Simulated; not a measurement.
Trial structures of ZrHF₂: starts and ends

These are results of an electronic-structure code, DFT PBE, scalar-relativistic, plane waves, PAW, not measurements. Settings: cutoff 420 eV, Γ-centred meshes spaced at most about 0.3 Å⁻¹, and about 0.25 Å⁻¹ or finer for metals (2π included), Gaussian smearing. Collinear spin in cells that started with moments and kept them past the coarse steps, no spin elsewhere.

Each guess was relaxed in cell and atoms at zero pressure, within the symmetry of its start. Temperature and zero-point effects are left out. Coordination counts F or H atoms around Zr (for each partner element, those within 1.25 times its shortest distance or 1.15 times the sum of covalent radii, where it is the nearest in units of that sum or under 1.3; a plus sign parts groups by distance over the sum of covalent radii).

```csv
guess,made from,start group,V start (Å³/atom),end group,V end (Å³/atom),coordination at the end,gap on mesh (eV),largest moment (μB),E over the lowest end (meV/atom)
1,TiAgHg2 type,P4/mmm,9.7,P4/mmm,9.5,Zr 12,0,-,0
2,ScInPd2 type,P4/mmm,11.8,?,?,?,?,?,?
3,NaEuSe2 type,P4/mmm,12.2,P4/mmm,12.0,Zr 2+4,0,0.3,578
4,CsNbN2 type,Fd-3m,12.1,Fd-3m,11.0,Zr 12,0,0.6,1192
```

Guess 2 as it starts:

```
Zr H F
1.0
     2.89765    0.00000    0.00000
     0.00000    2.89765    0.00000
     0.00000    0.00000    5.61244
Zr H F
1 1 2
Cartesian
  0.0000 0.0000 2.8062
  0.0000 0.0000 0.0000
  1.4488 1.4488 1.4383
  1.4488 1.4488 4.1741
```

**Question.** Fill in the missing row: what does this guess relax into, and where does it rank?

**Answer.** It ends in space group P4/mmm (No. 123), with a = 3.015 Å, c = 4.456 Å, 10.1 Å³/atom and no gap, without spin. It lies 186 meV/atom over the lowest end, above guess 1 and below guess 3. Counting F or H atoms around Zr, this end has Zr 10 and the lowest (guess 1) has Zr 12.

```
Zr H F
1.0
     3.01483    0.00000    0.00000
     0.00000    3.01483    0.00000
     0.00000    0.00000    4.45576
Zr H F
1 1 2
Direct
  0.00000 0.00000 0.50000
  0.00000 0.00000 0.00000
  0.50000 0.50000 0.26085
  0.50000 0.50000 0.73915
```

The zero of energy is the elements' standard structures at the same level (F₂, H₂ as molecules); no fitted shifts are applied.

**Question.** Is the lowest end bound against the elements?

**Answer.** Yes: its formation energy is −1.85 eV/atom. A negative formation energy is needed for stability but isn't enough: competing phases decide.

In P4/mmm at 9.5 Å³/atom, P4/mmm at 10.1 Å³/atom an odd number of electrons in the primitive cell allows no gap without spin; a larger cell or a magnetic state could open one. With hydrogen, zero-point motion can shift formation energies by some tens of meV/atom. The magnetic state reached may not be the lowest. Cells relaxed within their symmetry can be saddle points. A lower structure may well exist outside this small set. Some candidate types were left out of the draw beforehand, so a known form may be missing.

Time and hardware: 4 of the runs behind this (PBE cell relaxation; inputs of 4 to 8 atoms) took 1.8 to 7.9 min of wall time each, on one thread of Intel Xeon at 2.5 GHz (Skylake/Cascade Lake). Launch command: `dft run input.yaml --threads 1 --pin off --max-ram 2560MiB --backend cpu --events-out ev --progress --plain --runs-dir out`. The hosts were shared, and the program was a development build.
